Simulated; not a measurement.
# One structure, 4 elements: NaHg2, KHg2, RbHg2, CsHg2

Plane-wave DFT with scalar-relativistic PAW potentials, cutoff 420 eV, Γ-centred meshes chosen by cell and gap, Gaussian smearing with energies taken to zero width. Every cell was relaxed (cell and atoms) in a run of its own, within the symmetry of its start. Functional: PBE.

All members share space group Fm-3m and the same sites; only the element on one set of sites changes (Na, K, Rb, Cs). Members needn't be the stable form of their composition. Energies over the elements, where given, are against the elements' standard states in the same functional (H₂, N₂, O₂ and halogens uncorrected, Hg as a solid). The first member:

Space group Fm-3m (No. 225). a = 7.224 Å, b = 7.224 Å, c = 7.224 Å, α = 90.00°, β = 90.00°, γ = 90.00°
| atom | site | symmetry | x | y | z |
| --- | --- | --- | --- | --- | --- |
| Na | 4a | m-3m | 0.0000 | 0.0000 | 0.0000 |
| Hg | 8c | -43m | 0.2500 | 0.7500 | 0.7500 |

```csv
compound,V (Å³/atom),a (Å),energy over elements (eV/atom)
NaHg2,31.41,7.224,-0.135
KHg2,43.26,8.037,-0.121
CsHg2,56.23,8.771,-0.110
```

**Question.** Predict the member with Rb.

**Answer.** V (Å³/atom) 49.31, a (Å) 8.396, energy over elements (eV/atom) -0.104. Interpolating linearly in period between K and Cs would give 49.74 Å³/atom (0.9 % too large), with -0.116 eV/atom over the elements. Over the whole series the volume grows at each step down the group; all are metallic on the mesh; binding against the elements is strongest for Na.

Spin-orbit coupling is left out, which matters for the bands of heavy elements.

Timing: 9 timed runs behind this took 2.2 to 51 s of wall time each (median 12 s), on one thread of various Arm Neoverse and Intel Xeon processors (where recorded). Launch command of the longest: `dft run input.yaml --threads 1 --pin off --max-ram 2560MiB --backend cpu --events-out ev --progress --plain --runs-dir out`. Some hosts were shared, so the times are rough. The program was a development build.
